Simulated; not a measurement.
The elements of this relaxed trial crystal are hidden behind letters.

```
lattice vectors (Å)
   1.8578   -5.6395    0.0000
   1.8578    5.6395    0.0000
   0.0000    0.0000   13.5882
fractional positions
X 0.9670 0.0330 0.9075
X 0.9670 0.0330 0.5925
X 0.7091 0.2909 0.9330
X 0.7091 0.2909 0.5670
X 0.0330 0.9670 0.4075
X 0.0330 0.9670 0.0925
X 0.2909 0.7091 0.4330
X 0.2909 0.7091 0.0670
X 0.1655 0.8345 0.7500
X 0.8345 0.1655 0.2500
Z 0.8370 0.1630 0.7500
Z 0.1630 0.8370 0.2500
Q 0.1362 0.8638 0.9635
Q 0.1362 0.8638 0.5365
Q 0.8638 0.1362 0.4635
Q 0.8638 0.1362 0.0365
```

Method: DFT PBE, scalar-relativistic, plane waves, PAW. Settings of the last relaxation (16-atom cell): 420 eV, 10×10×4 k points, Gaussian smearing of 0.10 eV, no spin polarisation.

```
Space group                                 : Cmcm (No. 63)
Conventional cell                           : a = 3.716 Å, b = 11.279 Å, c = 13.588 Å
Volume per atom                             : 17.80 Å³
Density                                     : 2.07 g/cm³
Energy over the elements                    : −0.26 eV/atom
Gap on the 10×10×4 mesh of the 16-atom cell : 0 eV (a metal)
```

Energies are uncorrected and count from the elements' standard states at the same level.

Problem. X is an s-block element of period 3, Z is a p-block element of period 3 and Q is a p-block element of period 2. Which elements are they?

Solution. X = Mg, Z = Si, Q = N, so the formula is Mg5SiN2. Density times volume gives a mean mass of 2.07 × 17.80/1.6605 = 22.2 u per atom, and this set has 22.2 u. Mg on a site of symmetry m is surrounded by 2 N at 2.05–2.10 Å, 1 Si at 2.59 Å, 1 Mg at 2.62 Å, 1 Mg at 2.93 Å and 1 Mg at 3.10 Å; around Si lie 4 Mg at 2.59–2.68 Å and 2 Mg at 2.87 Å; N has 4 Mg at 2.05–2.10 Å, 1 Mg at 2.24 Å and 1 Mg at 2.92 Å; 2 more sites not described. Other sets within the hints have nearly the same mass, so mass alone doesn't settle it; this one was computed.

Symmetry constrained the relaxation, so the result can be a saddle point.

Wall times with 16 atoms in the input, where recorded: PBE single point (2 runs), 1.7 to 1.8 min each; PBE cell relaxation (2 runs), 74 s to 9.6 min each. They ran on one thread of Intel Xeon Platinum 8259CL (Skylake/Cascade Lake). Launch command: `dft run input.yaml --threads 1 --pin off --max-ram 2560MiB --backend cpu --events-out ev --progress --plain --runs-dir out`. The times give a sense of scale, and aren't a controlled comparison. The hosts were shared, so the times are rough. The program was a development build.
